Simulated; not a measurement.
BeS in the zincblende structure, relaxed with r2SCAN in a plane-wave code. It is cubic, F-43m (No. 216); a = 4.869 Å in the conventional setting, 14.43 Å³ an atom. Be has 4 S at 2.11 Å; S has 4 Be at 2.11 Å.

The axes x, y and z are those of this cell:
```xyz
2
Lattice="0.0000 2.4343 2.4343 2.4343 0.0000 2.4343 2.4343 2.4343 0.0000" Properties=species:S:1:pos:R:3 pbc="T T T"
Be    0.0000    0.0000    0.0000
S     1.2172    1.2172    1.2172
```

Unstrained: The PBE gap is indirect, 3.135 eV (Γ to X), below the direct gap of 5.617 eV at Γ–K (0.10 of the way from Γ). With r2SCAN the valence top lies at Γ and the conduction bottom at X, 3.589 eV higher; the smallest vertical gap, at Γ, is 6.234 eV. HSE06 gives an indirect gap of 4.085 eV, from Γ to X; the least direct gap is 6.804 eV at Γ–K (0.10 of the way from Γ). Meshes: PBE 10×10×10, r2SCAN 10×10×10, HSE06 6×6×6. Strains are changes of length per length, and xy shears are angles. After each strain the atoms were relaxed again with r2SCAN within the symmetry that the strain leaves, so tilts or polar shifts that break it weren't tested; points keep the names that they have in the unstrained zone. The values are computed, spin-unpolarised, and not measurements.

Question: One strain changed the r2SCAN stress by xx +4.01, yy +4.01, zz +2.25 GPa (compression positive) and the gap by -0.149 eV (PBE), -0.152 eV (r2SCAN), -0.154 eV (HSE06). Which kind of strain was it, and roughly how large?

Answer: Biaxial -1.64 % in x and y, z held. The pattern of the stress gives the kind; the size needs the stiffness, so it is an estimate.

Question: One strain changed the r2SCAN stress by xx +0.89, yy +0.35, zz +0.35 GPa (compression positive) and the gap by -0.058 eV (PBE), -0.060 eV (r2SCAN), -0.060 eV (HSE06). Which kind of strain was it, and roughly how large?

Answer: Uniaxial -0.54 % along x, other directions held. The pattern of the stress gives the kind; the size needs the stiffness, so it is an estimate.

Question: Estimate what xy shear, engineering strain (angle) +1.5 % does to the gap.

Answer: PBE: the gap goes from 3.135 to 3.074 eV (-0.061 eV); with r2SCAN the top three valence levels at Γ, degenerate before, become 1+1+1 from the top over 112 meV. r2SCAN: the gap goes from 3.589 to 3.524 eV (-0.065 eV). HSE06: the gap goes from 4.085 to 4.022 eV (-0.063 eV). The r2SCAN energy rises by 0.9 meV an atom.

The meshes of the hybrids are coarse, so their gaps aren't converged to the digits shown.

The splittings at Γ are without spin-orbit coupling, which regroups them where it is of like size or larger.

Wall times with 2 atoms in the input: PBE single point (4 runs), 0.99 to 1.9 s each; r2SCAN single point (4 runs), 2.2 to 4.3 s each; HSE06 single point (4 runs), 13 to 37 s each. They ran on 2 to 4 threads (processor not recorded). Launch command of the longest: `dft run input.yaml --threads 2 --pin off --max-ram 2211MiB --backend cpu --events-out ev --progress --plain --runs-dir out`. The times give a sense of scale, and aren't a controlled comparison. The program was a development build.
